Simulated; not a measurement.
How far is PAW off for YbSb?

```
CELL_PARAMETERS angstrom
0.00000 3.11935 3.11935
3.11935 0.00000 3.11935
3.11935 3.11935 0.00000
ATOMIC_POSITIONS crystal
Yb 0.00000 0.00000 0.00000
Sb 0.50000 0.50000 0.50000
```

Atoms are numbered in the order listed.

The conventional cell has a = 6.239 Å, b = 6.239 Å, c = 6.239 Å, α = 90.00°, β = 90.00°, γ = 90.00°. Yb (atom 1) is surrounded by 6 Sb at 3.12 Å. Around Sb (atom 2) lie 6 Yb at 3.12 Å.

The structure comes from a relaxation in the same program, started in the rocksalt type, and has space group Fm-3m. Whether it is a known phase or the ground state wasn't checked.

Where the f shell is localised, expect the real compound to differ from this run without U.

Spin–orbit coupling is left out, though it moves levels of the heavy atoms by tenths of an eV or more.

Methods: DFT, r2SCAN, PAW with the program's default frozen-core files, scalar-relativistic; DFT, r2SCAN, all-electron LAPW, scalar-relativistic.

For PAW: a Γ-centred 9×9×9 k mesh, Fermi–Dirac smearing of 0.05 eV, cutoff 500 eV, no spin polarisation; the PAW files were made with PBE, and the program remakes their frozen cores for this functional. LAPW targets a basis error of 1 meV/atom. The runs share mesh, smearing and spin set-up. Plane-wave (PAW) pressures include the program's estimate of the Pulay term.

Stress and pressure are positive in compression.

Levels count from the Fermi level.

PAW results:

| quantity | PAW |
| --- | --- |
| pressure (GPa) | -0.72 |
| highest filled level at Γ (eV) | -0.322 |
| lowest empty level at Γ (eV) | 1.536 |
| highest filled level at W (eV) | -0.280 |
| lowest empty level at W (eV) | 4.113 |
| highest filled level at U (eV) | -0.106 |
| lowest empty level at U (eV) | 2.587 |

Problem. What does full-potential LAPW give for the same quantities?

Solution. 
```csv
quantity,LAPW
pressure (GPa),-0.71
highest filled level at Γ (eV),-0.323
lowest empty level at Γ (eV),1.535
highest filled level at W (eV),-0.280
lowest empty level at W (eV),4.118
highest filled level at U (eV),-0.107
lowest empty level at U (eV),2.589
```

Time and hardware: of two timed runs behind this (inputs of 2 atoms), the shorter took 18 s of wall time and the longer 29 s, on one thread of Arm Neoverse V1. Launch command: `dft run input.yaml --threads 1 --pin off --max-ram 2048MiB --backend cpu --events-out ev --progress --plain --runs-dir out`. The hosts were shared with other jobs. The program was a development build.
